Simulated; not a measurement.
# A Ga vacancy and a N vacancy, 3.73 Å apart on the ideal sites in wurtzite GaN, 94 atoms, charge 0

All numbers come from an electronic-structure code (PAW, plane waves, no spin–orbit coupling) at the single k point (¼, ¼, ¼) without its symmetry partners. The atoms were relaxed with PBEsol in a fixed cell; other functionals are single points on those atoms unless said otherwise. The valence top and gap of the host come from its small cell on a dense mesh, with the band extrema sought between the mesh points, lined up by the mean potential, PBEsol gap 1.87 eV, r²SCAN gap 2.35 eV.

Cell: a = 9.548 Å, b = 11.025 Å, c = 10.371 Å, α = 90.00°, β = 90.00°, γ = 90.00°.

Nearest atoms after relaxation, from the placed atom (for vacancies from the middle of the vacant sites): Ga at 1.86 Å, Ga at 1.88 Å, N at 1.93 Å, N at 1.94 Å, Ga at 2.90 Å, N at 2.90 Å, Ga at 2.91 Å, Ga at 2.92 Å.

Chemical potentials μ are those of reference phases of the elements at zero temperature by the same functional (the usual solids, diamond for C, grey Sn, and the molecules H2, N2, O2, F2, Cl2, Br2 and S8).

```csv
functional,E(defect) − E(host) − Σ nμ + q·E_VBM (eV),monopole (eV),alignment (eV),formation energy at E_F = VBM (eV),moment (μB),"wall time, shared host"
PBEsol,9.75,0.00,0.00,9.75,0 (no spin),8.9 s on NVIDIA GB200 (relaxation)
r²SCAN,10.40,0.00,0.00,10.40,0 (no spin),4.9 s on NVIDIA GB200
```

r²SCAN one-electron levels near the gap (the ten most localised at most), from the host's valence top:

| level (eV) | spin | filling | atoms sharing it | element of the atom with most weight |
| --- | --- | --- | --- | --- |
| -0.29 | both | 2.00 | 54.5 | spread |
| -0.14 | both | 2.00 | 30.4 | spread |
| 0.10 | both | 2.00 | 8.4 | N |
| 0.30 | both | 1.63 | 5.6 | N |
| 0.33 | both | 0.37 | 8.2 | N |

The runs had no spin polarisation though PBEsol leaves holes or close levels at the Fermi level; a state of higher spin may be lower.

All elements are taken at their own reference at once; growth conditions shift these energies, within the limits that competing phases set.

One k point and a cell of this size can leave errors of several tenths of an eV in such numbers.
